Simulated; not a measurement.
Method: DFT PBE+D3(BJ), scalar-relativistic, plane waves, PAW. Settings of the last relaxation (6-atom cell): 420 eV, 12×12×1 k points, Gaussian smearing of 0.02 eV, no spin polarisation.

Formation energies are uncorrected and count from the elements' standard states at the same level.

Question: Propose a candidate for a two-dimensional semiconductor that holds Pd and 1 more element, with a gap near 0.8 eV, a formation energy near −0.12 eV/atom and about 1.8 Å² per atom, in a cell of 6 atoms.

Answer: PdS2, layer group p-3m1 (No. 72). The sheet is periodic along a and b; c holds vacuum. Pd at height 1.26 Å has 6 S at 2.38–2.39 Å; S at height 2.51 Å has 3 Pd at 2.38 Å; S at height 0.00 Å has 3 Pd at 2.39 Å.

```xyz
6
Lattice="3.5134 0.0000 0.0000 -1.7567 3.0427 0.0000 0.0000 0.0000 39.9919" Properties=species:S:1:pos:R:3 pbc="T T F"
Pd    0.0000    0.0000    8.5726
Pd    0.0000    2.0285   14.4274
S     1.7567    1.0142    9.8269
S     0.0000    2.0285    7.3155
S     1.7567    1.0142   13.1731
S     0.0000    0.0000   15.6845
```

The area per atom is 1.78 Å². The thickness between the outermost nuclei is 8.37 Å, the formation energy is −0.122 eV/atom and the gap on the 12×12×1 mesh of the 6-atom cell is 0.77 eV.

The structure comes from a generated guess, relaxed at this level; another structure or a mixture of phases may lie lower. The answer needn't be unique; the calculation gave this one.

Kohn–Sham gaps at this level usually fall short of measured ones. A structure relaxed within its symmetry needn't be a true minimum.

Wall time of the runs with 6 atoms in the input, where recorded: PBE+D3(BJ) single point, 23 s; PBE+D3(BJ) cell relaxation (2 runs), 2.5 to 3.8 min each. They ran on one thread of Intel Xeon at 2.5 GHz (Skylake/Cascade Lake). Launch command: `dft run input.yaml --threads 1 --pin off --max-ram 2560MiB --backend cpu --events-out ev --progress --plain --runs-dir out`. The times give a sense of scale, and aren't a controlled comparison. The hosts were shared, and the program was a development build.
